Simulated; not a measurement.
Computed with DFT PBE, scalar-relativistic, plane waves, PAW, and for the lanthanide a 4f-in-core norm-conserving potential. All cells share a 690 eV cutoff and Γ-centred k meshes spaced about 0.3 Å⁻¹ or finer (0.25 for metals, 2π included). No spin polarisation.

Temperature and zero-point effects are left out.

Two forms of SmTa3Cl2 were relaxed alike.

A.

```yaml
crystal:
  lattice:
    - [4.57302, -1.60366, 0.00000]
    - [4.57302, 1.60366, 0.00000]
    - [-0.37381, 0.00000, 8.72228]
  atoms:
    - { symbol: Sm, position: [0.00000, 0.00000, 0.00000] }
    - { symbol: Ta, position: [0.28429, 0.28429, 0.63670] }
    - { symbol: Ta, position: [0.71571, 0.71571, 0.36330] }
    - { symbol: Ta, position: [0.00000, 0.00000, 0.50000] }
    - { symbol: Cl, position: [0.28194, 0.28194, 0.14526] }
    - { symbol: Cl, position: [0.71806, 0.71806, 0.85474] }
```

B.

```yaml
crystal:
  lattice:
    - [4.45901, 0.00000, 0.00000]
    - [0.00000, 4.45901, 0.00000]
    - [0.00000, 0.00000, 6.99112]
  atoms:
    - { symbol: Sm, position: [0.50000, 0.50000, 0.47206] }
    - { symbol: Ta, position: [0.00000, 0.00000, 0.63886] }
    - { symbol: Ta, position: [0.50000, 0.00000, 0.84810] }
    - { symbol: Ta, position: [0.00000, 0.50000, 0.84810] }
    - { symbol: Cl, position: [0.50000, 0.00000, 0.20705] }
    - { symbol: Cl, position: [0.00000, 0.50000, 0.20705] }
```

Question: Which would you expect to be lower, and how large is the difference?

Answer: A is lower, by 21 meV/atom. A has space group C2/m (No. 12), 21.3 Å³/atom and no gap on its mesh; B has space group P4mm (No. 99), 23.2 Å³/atom and no gap. Counting Cl atoms around Sm and Ta (those within 1.25 times the shortest such distance or 1.15 times the sum of covalent radii, 1.27 where that leaves under three; a plus sign parts nearer from farther groups; the shortest distance is added where it exceeds 1.18 times the sum of covalent radii; a slash parts the counts of unlike sites), A has Sm 6, Ta 2/6 from 4.0 Å and B has Sm 4, Ta 1/4+4 from 3.8 Å. The denser one is the lower, and pressure would at first widen the difference. Both come from trial cells of a structure search, whose lowest cell (P3m1, 22.6 Å³/atom) lies 46 meV/atom below the lower of the two.

The k mesh leaves some 4 meV/atom of noise in the energy of each metallic cell. Spin–orbit coupling, which can matter for Ta, is left out. Trial moments fell under 0.15 μB along the way in C2/m and P4mm; another start might hold them. Cells relaxed within their symmetry can be saddle points. Some structure types and database cells were kept out of the candidates from the start, so a known form may be missing.

The lanthanide is trivalent by construction, without f bands, f moments or other valences.

Wall time of the runs with 6 atoms in the input, where recorded: PBE single point (4 runs), 69 to 94 s each on one thread; PBE cell relaxation (3 runs), 57 s to 8.5 min each on 1 to 4 threads. They ran on Arm Neoverse V1. Launch command of the longest: `dft run input.yaml --threads 1 --pin off --max-ram 2816MiB --backend cpu --events-out ev --progress --plain --runs-dir out`. Each time covers all that its run computed. The hosts were shared, and the program was a development build.
